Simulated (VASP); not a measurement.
# MgO in VASP: work function with PBEsol

Aim: the work function of MgO with PBEsol.

Everything below comes from runs of VASP 6.6.1. Logs are shortened: lines on timing, memory, paths and dates and some standing lists are left out, and cuts for length are marked.

**1. Starting point**

The cell holds a slab with vacuum, 8 atoms: a = 2.975 Å, b = 2.975 Å, c = 27.500 Å, α = 90.00°, β = 90.00°, γ = 90.00°.

The cell was built by a generator and needn't be a form met in nature.

**2. Work function, PBEsol**

INCAR reads:

```
PREC = Accurate ; ENCUT = 520
EDIFF = 1E-6 ; ISMEAR = 0
SIGMA = 0.05 ; LREAL = False
LASPH = True ; NELM = 80
ALGO = Normal ; ISIF = 2
LWAVE = False ; LCHARG = True
LDIPOL = True ; IDIPOL = 3
DIPOL = 0.5 0.5 0.500 ; GGA = PS
LVHAR = True ; LVACPOTAV = True
KPAR = 2
```

KPOINTS reads:

```
Automatic mesh
0
Gamma
  11 11 1
```

POSCAR reads:

```
MgO                                     
1.0
    2.9754204700      0.0000000000      0.0000000000
    0.0000000000      2.9754204700      0.0000000000
    0.0000000000      0.0000000000     27.4997168400
  Mg              O             
     4     4
Direct
     0.0000000000000000    1.0000000000000000    0.3860536909520494
     0.5000000000000000    0.5000000000000000    0.4615872583591672
     0.0000000000000000    1.0000000000000000    0.5384127416408329
     0.5000000000000000    0.5000000000000000    0.6139463090479507
     0.5000000000000000    0.5000000000000000    0.3843029310631454
     0.0000000000000000    0.0000000000000000    0.4619227760909542
     0.5000000000000000    0.5000000000000000    0.5380772239090458
     0.0000000000000000    1.0000000000000000    0.6156970689368546
```

Potentials or basis: VASP PAW PBE potentials, release 64 (Mg, O).

Started as:

```sh
$ cat potpaw_PBE.64/Mg/POTCAR potpaw_PBE.64/O/POTCAR > POTCAR
$ mpirun -np 2 vasp_std > vasp.out
```

OUTCAR:

```text
PREC = Accurate
   ENCUT = 520
   EDIFF = 1E-6
   ISMEAR = 0
   LREAL = False
   LASPH = True
   NELM = 80
   ISIF = 2
   GGA = PS

 ion  position               nearest neighbor table
   1  0.000  0.000  0.386-   6 2.09   5 2.10   5 2.10   5 2.10   5 2.10   2 2.96   2 2.96   2 2.96
                             2 2.96
   2  0.500  0.500  0.462-   7 2.10   6 2.10   6 2.10   6 2.10   6 2.10   5 2.13   1 2.96   1 2.96
                             1 2.96   1 2.96   3 2.98   3 2.98   3 2.98   3 2.98
   3  0.000  0.000  0.538-   6 2.10   7 2.10   7 2.10   7 2.10   7 2.10   8 2.13   4 2.96   4 2.96
                             4 2.96   4 2.96   2 2.98   2 2.98   2 2.98   2 2.98
   4  0.500  0.500  0.614-   7 2.09   8 2.10   8 2.10   8 2.10   8 2.10   3 2.96   3 2.96   3 2.96
                             3 2.96
   5  0.500  0.500  0.384-   1 2.10   1 2.10   1 2.10   1 2.10   2 2.13
   6  0.000  0.000  0.462-   1 2.09   3 2.10   2 2.10   2 2.10   2 2.10   2 2.10
   7  0.500  0.500  0.538-   4 2.09   2 2.10   3 2.10   3 2.10   3 2.10   3 2.10
   8  0.000  0.000  0.616-   4 2.10   4 2.10   4 2.10   4 2.10   3 2.13

  LATTYP: Found a simple tetragonal cell.
 ALAT       =     2.9754204700
 C/A-ratio  =     9.2422960443

  Lattice vectors:

 A1 = (   2.9754204700,   0.0000000000,   0.0000000000)
 A2 = (   0.0000000000,   2.9754204700,   0.0000000000)
 A3 = (   0.0000000000,   0.0000000000,  27.4997168400)

Analysis of symmetry for initial positions (statically):
=====================================================================
 Subroutine PRICEL returns:
 Original cell was already a primitive cell.

 Routine SETGRP: Setting up the symmetry group for a
 simple tetragonal supercell.

 Subroutine GETGRP returns: Found 16 space group operations
 (whereof  8 operations were pure point group operations)
 out of a pool of 16 trial point group operations.

The static configuration has the point symmetry C_4v.
 The point group associated with its full space group is D_4h.

Analysis of symmetry for dynamics (positions and initial velocities):
=====================================================================
 Subroutine PRICEL returns:
 Original cell was already a primitive cell.

 Routine SETGRP: Setting up the symmetry group for a
 simple tetragonal supercell.

 Subroutine GETGRP returns: Found 16 space group operations
 (whereof  8 operations were pure point group operations)
 out of a pool of 16 trial point group operations.

The dynamic configuration has the point symmetry C_4v.
 The point group associated with its full space group is D_4h.

 Subroutine INISYM returns: Found 16 space group operations
 (whereof  8 operations are pure point group operations),
 and found     1 'primitive' translations

[... 119 lines left out ...]
   IALGO  =     38    algorithm
   IMIX   =      4    mixing-type and parameters
     AMIX     =   0.40;   BMIX     =  1.00
     AMIX_MAG =   1.60;   BMIX_MAG =  1.00
  volume/ion in A,a.u.               =      30.43       205.37
  Fermi-wavevector in a.u.,A,eV,Ry     =   0.832370  1.572952  9.426662  0.692840
  Thomas-Fermi vector in A             =   1.945415
   LORBIT       =      0    0 simple, 1 ext, 2 COOP (PROOUT), +10 PAW based schemes
   GGA     = PS    functional components
   LHFCALC =     F    Hartree Fock is set to
   AEXX    =    0.0000 exact exchange contribution
   IVDW    =     0    specifies the selected vdW correction
   LEPSILON=     F    determine dielectric tensor
   LRPA    =     F    only Hartree local field effects (RPA)
 non-spin polarized calculation
 Gauss-broadening in eV      SIGMA  =   0.05
  energy-cutoff  :      520.00
  volume of cell :      243.46
 maximum number of plane-waves:      6615
 NGX is ok and might be reduce to    24
   NGX = 11   NGY = 11   NGZ =103

 number of electron      31.9999987 magnetization

 dipolmoment           0.000000      0.000000     -0.000000 electrons x Angstroem

 Free energy of the ion-electron system (eV)
  ---------------------------------------------------
  ext. energy  EPLUGINS =         0.00000000
  ---------------------------------------------------
  free energy    TOTEN  =       -48.91838708 eV

  energy without entropy =      -48.91838708  energy(sigma->0) =      -48.91838708

 E-fermi :  -2.4786     XC(G=0):  -4.0210

 val. band max:       -2.7102126913   @ k =   0.0000   0.0000   0.0000
 cond. band min:       0.9382303577   @ k =   0.0000   0.0000   0.0000
 fundamental gap:      3.6484430490
 Fermi energy:        -2.4786153662

 k-point     1 :       0.0000    0.0000    0.0000
  band No.  band energies     occupation
      1     -19.7047      2.00000
      2     -19.1122      2.00000
      3     -18.5001      2.00000
      4     -18.2922      2.00000
      5      -6.4690      2.00000
      6      -5.4083      2.00000
[... 493 lines left out ...]
     20       6.8594      0.00000
     21       7.5320      0.00000

------------------------ aborting loop because EDIFF is reached ----------------------------------------

  FORCE on cell =-STRESS in cart. coord.  units (eV):
  Direction    XX          YY          ZZ          XY          YZ          ZX
  --------------------------------------------------------------------------------------
  -------------------------------------------------------------------------------------
  Total       -3.6182073     -3.6182073      0.0533044      0.0000000      0.0000000      0.0000000
  in kB      -23.8110811    -23.8110811      0.3507909      0.0000000      0.0000000      0.0000000
  external PRESSURE =     -15.7571238 kB  Pullay stress =       0.0000000 kB

 VOLUME and BASIS-vectors are now :
 -----------------------------------------------------------------------------
  energy-cutoff  :      520.00
  volume of cell :      243.46
      direct lattice vectors                 reciprocal lattice vectors
     2.975420470  0.000000000  0.000000000     0.336086953  0.000000000  0.000000000
     0.000000000  2.975420470  0.000000000     0.000000000  0.336086953  0.000000000
     0.000000000  0.000000000 27.499716840     0.000000000  0.000000000  0.036364011

 POSITION                                       TOTAL-FORCE (eV/Angst)
 -----------------------------------------------------------------------------------
      0.00000      0.00000     10.61637        -0.000000      0.000000     -0.009905
      1.48771      1.48771     12.69352        -0.000000     -0.000000     -0.007732
      0.00000      0.00000     14.80620        -0.000000     -0.000000      0.007732
      1.48771      1.48771     16.88335         0.000000     -0.000000      0.009905
      1.48771      1.48771     10.56822        -0.000000     -0.000000     -0.009381
      0.00000      0.00000     12.70275        -0.000000     -0.000000     -0.005867
      1.48771      1.48771     14.79697         0.000000     -0.000000      0.005867
      0.00000      0.00000     16.93150        -0.000000      0.000000      0.009381
 -----------------------------------------------------------------------------------
    total drift:                               -0.000000      0.000000      0.000000

  FREE ENERGIE OF THE ION-ELECTRON SYSTEM (eV)
  ---------------------------------------------------
  free  energy   TOTEN  =       -48.9183870788 eV

  energy  without entropy=      -48.9183870788  energy(sigma->0) =      -48.91838708

 vacuum level on the upper side and lower side of the slab         2.562         2.562
```

OSZICAR:

```text
N       E                     dE             d eps       ncg     rms          rms(c)
DAV:   1     0.300701010448E+03    0.30070E+03   -0.12773E+04   890   0.119E+03
DAV:   2    -0.558742687400E+01   -0.30629E+03   -0.29377E+03  1359   0.282E+02
DAV:   3    -0.546685251337E+02   -0.49081E+02   -0.48821E+02  1052   0.129E+02
[... 15 lines left out ...]
DAV:  19    -0.489183375936E+02   -0.41768E-04   -0.29222E-06   894   0.115E-02    0.211E-03
DAV:  20    -0.489183755814E+02   -0.37988E-04   -0.34111E-06   817   0.809E-03    0.680E-04
DAV:  21    -0.489183803684E+02   -0.47870E-05   -0.22764E-07   676   0.286E-03    0.280E-04
DAV:  22    -0.489183860815E+02   -0.57131E-05   -0.47727E-07   732   0.215E-03    0.244E-04
DAV:  23    -0.489183870788E+02   -0.99732E-06   -0.11889E-07   626   0.192E-03
   1 F= -.48918387E+02 E0= -.48918387E+02  d E =-.246084E-12
```

Run time: 2 min. Hardware: 2 MPI ranks of Intel Xeon Platinum 8488C (Sapphire Rapids), shared host; peak memory 0.38 GiB.

Results:

| Property | Result |
| --- | --- |
| Free energy | -48.9184 eV |
| Largest force | 0.010 eV/Å |
| Band gap on the k mesh | 3.65 eV, direct |
| Ionisation potential of the upper face | 5.27 eV |

Forces on the atoms (eV/Å):
```
Mg   0.000  0.000 -0.010
Mg   0.000  0.000 -0.008
Mg   0.000  0.000  0.008
Mg   0.000  0.000  0.010
O    0.000  0.000 -0.009
O    0.000  0.000 -0.006
O    0.000  0.000  0.006
O    0.000  0.000  0.009
```

Levels at points of the mesh, in eV from the valence-band top:
| k point | band 13 | band 14 | band 15 | band 16 | band 17 | band 18 | band 19 | band 20 |
| --- | --- | --- | --- | --- | --- | --- | --- | --- |
| (0.00, 0.00, 0.00) | -0.21 | -0.21 | 0.00 | 0.00 | 3.65 | 3.97 | 5.21 | 5.63 |

Caveat: the PAW data sets were made with another functional, which shifts forces and pressure a little. As with any semilocal functional, this PBEsol gap is likely too small.
